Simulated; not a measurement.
Computed with an electronic-structure code, DFT PBE, scalar-relativistic, plane waves, PAW. All cells share a 420 eV cutoff and Γ-centred k meshes spaced about 0.3 Å⁻¹ or finer (0.25 for metals, 2π included). No spin polarisation.

Temperature and zero-point effects are left out.

Two relaxed structures of SiC5:

1.

```xyz
6
Lattice="4.6501 0.0000 0.0000 -2.3250 4.0271 0.0000 0.0000 0.0000 4.5808" Properties=species:S:1:pos:R:3 pbc="T T T"
Si    0.0000    0.0000    0.0000
C     1.7662    0.0000    0.0000
C     0.0000    2.6847    0.0000
C     2.3250    1.3424    0.0000
C     1.4419    2.4975    0.0000
C    -0.8831    1.5296    0.0000
```

2.

```xyz
6
Lattice="2.3251 1.3424 4.4582 -2.3251 1.3424 4.4582 0.0000 -2.6848 4.4582" Properties=species:S:1:pos:R:3 pbc="T T T"
Si    0.0000    0.0000    0.0000
C    -0.5590    1.3424    4.4582
C     0.0000    0.0000    4.4587
C    -0.8831   -1.1553    4.4582
C     0.0000    0.0000    8.9159
C     1.4420   -0.1871    4.4582
```

Question: Which is lower in energy, and by how much?

Answer: They are level within the accuracy (under 1 meV/atom apart). Cell 1 has space group P-62m (No. 189), 14.3 Å³/atom and no gap on its mesh; cell 2 has space group R32 (No. 155), 13.9 Å³/atom and no gap. Cell 1 and cell 2 both hold C–C nets. Even the lower one lies +0.39 eV/atom against the reference forms of the elements (uncorrected), so neither is stable at this level. In cell 1, Si is surrounded by 3 C at 1.77 Å; around C on a site of symmetry m2m lie 2 C at 1.45 Å and 1 Si at 1.77 Å; around C on a site of symmetry -6 lie 3 C at 1.45 Å. In cell 2, Si is surrounded by 3 C at 1.77 Å; around C on a site of symmetry 2 lie 2 C at 1.45 Å and 1 Si at 1.77 Å; C on a site of symmetry 3 has 3 C at 1.45 Å. Both come from trial cells of a structure search.

No dispersion correction is applied, so the spacing and binding between layers, chains or molecules are poorly described (P-62m, R32), and this can change margins and order among such cells. The zero gap of P-62m, R32 may come from the functional, which often closes small gaps, or the cell may be a true semimetal. Trial moments fell under 0.15 μB along the way in P-62m and R32; another start might hold them. Cells relaxed within their symmetry can be saddle points.

Wall-clock times with 6 atoms in the input, where recorded: PBE single point (4 runs), 14 to 22 s each; PBE cell relaxation (2 runs), 29 to 74 s each. They ran on one thread of Arm Neoverse V2. Launch command: `dft run input.yaml --threads 1 --pin off --max-ram 2560MiB --backend cpu --events-out ev --progress --plain --runs-dir out`. The times give a sense of scale, and aren't a controlled comparison. The hosts were shared, and the program was a development build.
